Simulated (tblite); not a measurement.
## B₂SbAs: one setting at a time in tblite

Simulated with tblite 0.8.0. This is a test of settings. The cell was built from a prototype and was relaxed with r2SCAN in plane waves (unnamed code). It may be hypothetical. All runs are without spin polarisation.

The symmetry is R3m (No. 160, trigonal); a = 3.555 Å, c = 17.436 Å in the conventional setting, 15.90 Å³ an atom. Around As lie 4 B at 2.06–2.16 Å; around Sb lie 4 B at 2.21–2.28 Å; around B lie 3 As at 2.16 Å and 1 Sb at 2.28 Å; around B lie 1 As at 2.06 Å and 3 Sb at 2.21 Å.

The base run uses GFN2-xTB on a cluster of 108 atoms.

```python
import json
from ase import Atoms
from ase.build import make_supercell
from ase.units import Bohr, GPa, Hartree
from tblite.interface import Calculator

atoms = Atoms(['As', 'Sb', 'B', 'B'],
              cell=[[1.77744949, 1.02621094, 5.81207212], [-1.77744949, 1.02621094, 5.81207212], [0.0, -2.05242188, 5.81207212]],
              scaled_positions=[[0.001327493, 0.001327493, 0.001327493], [0.499261636, 0.499261636, 0.499261636], [0.629994089, 0.629994089, 0.629994089], [0.119416783, 0.119416783, 0.119416783]],
              pbc=True)
cluster = make_supercell(atoms, [[0, 3, -3], [3, -3, 0], [-1, -1, -1]])
calc = Calculator('GFN2-xTB', cluster.numbers, cluster.positions / Bohr, lattice=cluster.cell[:] / Bohr, periodic=cluster.pbc)
calc.set('temperature', 0.02 / Hartree)
calc.set('max-iter', 150)
res = calc.singlepoint()
levels = res.get('orbital-energies') * Hartree
nv = round(res.get('orbital-occupations').sum() / 2)
cells = len(cluster) // len(atoms)
out = {'energy_per_cell': res.get('energy') * Hartree / cells, 'homo': levels[nv - 1], 'lumo': levels[nv],
       'stress': (-res.get('virial') * Hartree / cluster.get_volume() / GPa).tolist(), 'charges': res.get('charges')[:len(atoms)].tolist(), 'electrons': 2 * nv / cells}
json.dump(out, open('results.json', 'w'))
for key, value in out.items():
    print(key, value)
```

Command: `python run.py`. It took 17 s on 1 thread of Arm Neoverse V2, on a shared host, peak memory 0.18 GiB.

It converged with a gap of 2.16 eV and a pressure of 1.79 GPa (positive in compression). xTB was fitted to molecules, so gaps, charges and pressures of solids can be far off.

Each further run moved one setting: accuracy (scale of the thresholds); mixer-damping (damping of the charge mixer); temperature (electronic temperature in eV); cluster (size of the cluster in conventional cells). Changes are from the base run, which isn't itself converged in every setting; energies of another Hamiltonian, functional, basis or charge aren't compared, and those at a high electronic temperature are mostly its entropy term.

| setting | how it ended | gap change (eV) | energy change (meV/atom) | pressure change (GPa) | time (s) |
| --- | --- | --- | --- | --- | --- |
| accuracy = 10.0 | converged | 0.00 | 0.0 | 0.00 | 12 |
| mixer-damping = 0.1 | converged | 0.00 | 0.0 | 0.00 | 13 |
| temperature = 0.3 | converged | 0.00 | -1.9 | -0.02 | 17 |
| mixer-damping = 1.0 (poor on purpose) | converged | 0.00 | 0.0 | 0.00 | 20 |
| cluster = 1x1x1 (poor on purpose) | converged | 0.11 | 3798.7 | 42.67 | 1.5 |

accuracy = 10.0 changes nothing that matters here. mixer-damping = 0.1 changes nothing that matters here. mixer-damping = 1.0 changes nothing that matters here.

No spin-orbit coupling is included; it can move band edges with weight on the heavy atoms by tenths of an eV.
